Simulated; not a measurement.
## WC: a prediction, then the measurements

Level of theory: DFT PBE, scalar-relativistic, plane waves, PAW.

Plane waves to 420 eV, a k mesh through Γ of 18×18×16 on the computed 2-atom cell and Gaussian smearing (0.10 eV); no spin polarisation.

Relaxed structure:

```xyz
2
Lattice="2.9217 0.0000 0.0000 -1.4609 2.5303 0.0000 0.0000 0.0000 2.8472" Properties=species:S:1:pos:R:3 pbc="T T T"
W     0.0000    0.0000    0.0000
C     0.0000    1.6869    1.4236
```

| Quantity | Value |
| --- | --- |
| Space group | P-6m2 (No. 187) |
| Volume per atom | 71.0 bohr³ |
| Formation energy from the elements' standard states (uncorrected) | -0.145 eV/atom |
| Kohn–Sham band gap | none (metal) |
| Density of states at the Fermi level | 0.3 states/eV per cell |
| Orbital (Löwdin) character within 0.5 eV of the Fermi level | W 5d 71 %, C 2p 22 % |
| Bulk modulus | 382 GPa |
| Its pressure derivative | 4.3 |
| Bader charge by site (e) | W (1 in the cell) 1.42, C (1 in the cell) -1.42 |

Spin-orbit coupling is left out, which matters for the bands of heavy elements.

**Against measurements.**

Against the measured lattice constant a of WC, 2.916 Å (a printed reference work (data compilation)), the calculated 2.922 Å is off by +0.2 %. Against the measured lattice constant c of WC, 2.844 Å (a printed reference work (data compilation)), the calculated 2.847 Å is off by +0.1 %. The calculation is for 0 K without zero-point motion.

The cell was reached from a generator's guess, though it ends in a space group that the part of the Crystallography Open Database at hand lists for this formula. Löwdin shares on free-atom orbitals overweight diffuse shells.

Wall time of the runs with 2 atoms in the input, where recorded: PBE single point, 33 s; PBE cell relaxation (2 runs), 45 to 62 s each. They ran on one thread of Arm Neoverse V2. Launch command: `dft run input.yaml --threads 1 --pin off --max-ram 2560MiB --backend cpu --events-out ev --progress --plain --runs-dir out`. The times give a sense of scale, and aren't a controlled comparison. The hosts were shared, so the times are rough. The program was a development build.
